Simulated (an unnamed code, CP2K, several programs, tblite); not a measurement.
Energy against volume for an ordered 8-atom cell of NaTlTe2 on the wurtzite lattice (Pmc2_1), at fixed shape and fractional coordinates, computed by several methods (PBE and r2SCAN, where shown, with plane waves in the unnamed code); the cell shown is that of r2SCAN. With free coordinates or axes held, a curve is too stiff, and on another method's shape its minimum isn't the method's own volume. Space group Pmc2_1 (No. 26), orthorhombic; a = 4.635 Å, b = 8.804 Å, c = 7.900 Å in the conventional setting, 40.30 Å³ an atom. Around Na lie 4 Te at 3.05–3.13 Å; around Tl lie 4 Te at 2.84–2.90 Å; around Te lie 2 Tl at 2.90 Å and 2 Na at 3.08–3.13 Å; around Te lie 2 Tl at 2.84–2.88 Å and 2 Na at 3.05 Å. All values are calculated for a non-magnetic cell, which may be hypothetical. Energies count from each curve's lowest point; fits are third-order Birch-Murnaghan.

```cif
data_structure
_symmetry_space_group_name_H-M 'Pmc2_1'
_symmetry_Int_Tables_number 26
_cell_length_a 4.6352
_cell_length_b 8.8036
_cell_length_c 7.8998
_cell_angle_alpha 90.000
_cell_angle_beta 90.000
_cell_angle_gamma 90.000
_cell_volume 322.36
loop_
_atom_site_label
_atom_site_type_symbol
_atom_site_symmetry_multiplicity
_atom_site_Wyckoff_symbol
_atom_site_fract_x
_atom_site_fract_y
_atom_site_fract_z
_atom_site_occupancy
Na1 Na 2 a 0.00000 0.33449 0.99732 1
Tl1 Tl 2 b 0.50000 0.85141 0.00500 1
Te1 Te 2 a 0.00000 0.32445 0.60704 1
Te2 Te 2 b 0.50000 0.85033 0.64065 1
```

PBE/DZVP (CP2K), on the shape of the cell shown:
```
V (Å³/atom)  E (meV/atom)
     35.460        101.76
     37.878         36.18
     40.295          5.18
     42.713          0.00
     45.131         12.90
```
V₀ = 42.11 Å³ an atom and B₀ = 23 GPa.

light PBE (260 eV, its own mesh), on the shape of the cell shown:
```tsv
V (Å³/atom)	E (meV/atom)
37.072	60.98
38.684	37.87
40.295	21.85
41.907	0.18
43.519	0.00
45.131	14.15
```
The points scatter about a smooth fit, as a low cutoff and a light mesh can make them, so no fit is quoted.

GFN1-xTB (tblite), on the shape of the cell shown, as a cluster of 16 atoms at the zone centre:

| V (Å³/atom) | E (meV/atom) |
| --- | --- |
| 35.460 | 99.88 |
| 37.878 | 26.41 |
| 40.295 | 0.00 |
| 42.713 | 6.70 |
| 45.131 | 37.24 |

V₀ = 40.90 Å³ an atom and B₀ = 34 GPa.

Q: GFN2-xTB (tblite), on the shape of the cell shown, as a cluster of 16 atoms at the zone centre, gives
```tsv
V (Å³/atom)	E (meV/atom)
35.460	103.49
37.878	42.64
40.295	10.61
42.713	0.00
45.131	6.18
```
What equilibrium volume and bulk modulus follow?

A: V₀ = 42.93 Å³ an atom and B₀ = 19 GPa.

Q: PBE/SZV (CP2K), on the shape of the cell shown, gives

| V (Å³/atom) | E (meV/atom) |
| --- | --- |
| 35.460 | 154.27 |
| 37.878 | 66.45 |
| 40.295 | 18.44 |
| 42.713 | 0.00 |
| 45.131 | 2.74 |

What equilibrium volume and bulk modulus follow?

A: V₀ = 43.53 Å³ an atom and B₀ = 23 GPa.

Wall time of the runs, where recorded: PBE single point in the unnamed code (6 runs, 8 atoms), 1.9 to 4.3 s each on 2 threads. They ran on Arm Neoverse V2. The times give a sense of scale. The hosts were shared, so the times are rough. The unnamed code was a development build.
